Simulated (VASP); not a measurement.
Wanted: the native input for a VASP 6.6.1 run.

```yaml
Task: single point
Functional: PBE
Potentials_or_basis: VASP PAW PBE potentials, release 64 (Rb_sv)
Cutoff: 520 eV
k_mesh: 10 × 10 × 10
Occupations: fermi-dirac, width 0.08 eV
Spin: no spin polarisation
Dipole_correction: no
Further_INCAR_settings: ALGO = Normal; EDIFF = 1e-06; NBANDS = 10
```

The structure of Rb lies in POSCAR:

```
Rb
1.0
    4.6246684157      0.0000000000      0.0000000000
    0.0000000000      4.6246684157      0.0000000000
    0.0000000000      0.0000000000      4.6246684157
Rb
1
Direct
    0.0000000000      0.0000000000      0.0000000000
```

This isn't the form of Rb at room conditions, which is bcc.

The input as run:

INCAR

```
SYSTEM = Rb
ALGO = Normal
EDIFF = 1E-6
ENCUT = 520
GGA = PE
ISIF = 2
ISMEAR = -1
LASPH = .TRUE.
LCHARG = .TRUE.
LELF = .TRUE.
LREAL = .FALSE.
LVHAR = .TRUE.
LWAVE = .FALSE.
NBANDS = 10
NELM = 100
PREC = Accurate
SIGMA = 0.08
```

KPOINTS

```
k-points
0
G
  10 10 10
  0 0 0
```

Potentials or basis: VASP PAW PBE potentials, release 64 (Rb_sv).

The run is started by

```bash
$ cat potpaw_PBE.64/Rb_sv/POTCAR > POTCAR
$ mpirun -np 1 vasp_std > vasp.out
```

Results of the run:

```json
{
 "Pressure": "0.0 GPa",
 "Band gap on the k mesh": "none (metal or under the smearing width)"
}
```

Wall time 56 s on 1 thread of Intel(R) Xeon(R) Platinum 8175M CPU @ 2.50GHz (Skylake/Cascade Lake), on a shared host, peak memory 0.22 GiB.
